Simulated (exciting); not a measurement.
## HgO: single point with PBE

The system is HgO.

```
Hg O
1.0
     3.38139    0.00000    0.00000
     0.00000    3.38139    0.00000
     0.00000    0.00000    3.38139
Hg O
1 1
Direct
  0.50000 0.50000 0.50000
  0.00000 0.00000 0.00000
```

The cell was built by a generator and needn't be a form met in nature.

```json
{
 "Program": "exciting sodium",
 "Task": "single point",
 "Functional": "PBE",
 "Potentials or basis": "all-electron LAPW+lo, shipped species files, valence relativity iora*",
 "rgkmax": "7.5",
 "k mesh": "8 × 8 × 8",
 "Occupations": "fermi-dirac, width 0.05 eV",
 "Spin": "no spin polarisation",
 "gmaxvr (cutoff of density and potential)": "14 1/bohr",
 "lmaxapw (and lmaxmat)": "10",
 "lmaxvr": "8",
 "nempty": "10",
 "Valence relativity": "iora*",
 "epsengy": "1e-05 Ha",
 "epspot": "1e-05 Ha",
 "maxscl": "60",
 "Muffin-tin radii": "Hg 2.3, O 1.45 bohr"
}
```

* Band gap on the k mesh: none (metal or under the smearing width)
* All electrons inside the program's atomic spheres: Hg 77.45; O 6.42 (radii Hg 2.3, O 1.45 bohr)

Levels at points of the mesh, in eV from the Fermi level:
```
           k point  band 8  band 9  band 10  band 11  band 12  band 13  band 14  band 15  band 16  band 17
(0.00, 0.00, 0.00)   -4.99   -4.99    -3.43    -0.59    -0.59    -0.59    11.58    11.58    11.58    13.02
(0.50, 0.00, 0.00)   -5.39   -4.96    -3.38    -0.06    -0.06     2.04     3.23    11.52    11.52    13.23
(0.50, 0.50, 0.00)   -5.24   -4.74    -2.02    -2.02    -0.23     0.18     6.34     6.34    12.23    14.64
(0.50, 0.50, 0.50)   -4.72   -4.72    -0.50    -0.50    -0.50     2.63     5.07     5.07     5.07    14.78
```

It took 5.3 min on 1 thread of Arm Neoverse V2, on a shared host, peak memory 0.14 GiB.

Caveat: the log's total energy holds no entropy term; the free energy is that total less TS from the occupations. The run has no spin-orbit coupling, so splittings on Hg are missing.
